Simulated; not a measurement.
Level of theory: DFT PBE, scalar-relativistic, plane waves, PAW. All cells share a 420 eV cutoff and Γ-centred k meshes spaced at most about 0.3 Å⁻¹ (about 0.25 or finer for metals, 2π included). No spin polarisation.

All energies are static (0 K, no zero-point motion).

Problem. Order these relaxed structures of SnGe₃Te₄ by energy, lowest first, with the energy over the lowest of them.
A.

```
CELL_PARAMETERS angstrom
6.12712 0.00000 0.00000
0.00000 6.12712 0.00000
0.00000 0.00000 6.12712
ATOMIC_POSITIONS crystal
Sn 0.00000 0.00000 0.00000
Ge 0.50000 0.00000 0.50000
Ge 0.50000 0.50000 0.00000
Ge 0.00000 0.50000 0.50000
Te 0.00000 0.50000 0.00000
Te 0.50000 0.50000 0.50000
Te 0.00000 0.00000 0.50000
Te 0.50000 0.00000 0.00000
```

B.

```
CELL_PARAMETERS angstrom
4.32634 -6.11213 0.00000
4.32634 6.11213 0.00000
0.00000 0.00000 4.32005
ATOMIC_POSITIONS crystal
Sn 0.00000 0.00000 0.50000
Ge 0.00000 0.50000 0.00000
Ge 0.50000 0.50000 0.50000
Ge 0.50000 0.00000 0.00000
Te 0.73802 0.73802 0.00000
Te 0.74407 0.25593 0.50000
Te 0.25593 0.74407 0.50000
Te 0.26198 0.26198 0.00000
```

C.

```
CELL_PARAMETERS angstrom
4.34322 0.00000 0.00000
0.00000 4.39050 0.00000
0.00000 0.00000 12.86960
ATOMIC_POSITIONS crystal
Sn 0.50000 0.50000 0.14267
Ge 0.00000 0.50000 0.65517
Ge 0.00000 0.00000 0.34642
Ge 0.50000 0.00000 0.84808
Te 0.50000 0.50000 0.37063
Te 0.00000 0.50000 0.86684
Te 0.00000 0.00000 0.13313
Te 0.50000 0.00000 0.63707
```

Solution. B (0 meV/atom), A (15 meV/atom), C (42 meV/atom). Forms: B Cmmm; A Pm-3m; C Pmm2. Counting Te atoms around Ge and Sn (those within 1.25 times the shortest such distance or 1.15 times the sum of covalent radii, 1.27 where that leaves under three; a plus sign parts nearer from farther groups; the shortest distance is added where it exceeds 1.18 times the sum of covalent radii; a slash parts the counts of unlike sites): B has Sn 6, Ge 6/6 from 3.1 Å; A has Sn 6, Ge 6 from 3.1 Å; C has Sn 5, Ge 1+4. All come from invented guesses. The lowest form computed isn't among them: it has Sn and Ge ordered on rock salt sites, space group R3m (No. 160), 29.4 Å³/atom and lies 16 meV/atom below the best shown.

For metals, differences of a few meV/atom aren't resolved. Weakly bound directions are ill-defined at this level, which has no dispersion term (Pmm2), and this can change margins and order among such cells. These runs have no spin–orbit coupling, which can matter for Te. Cells relaxed within their symmetry can be saddle points. Some candidate types were left out of the draw beforehand, so a known form may be missing.
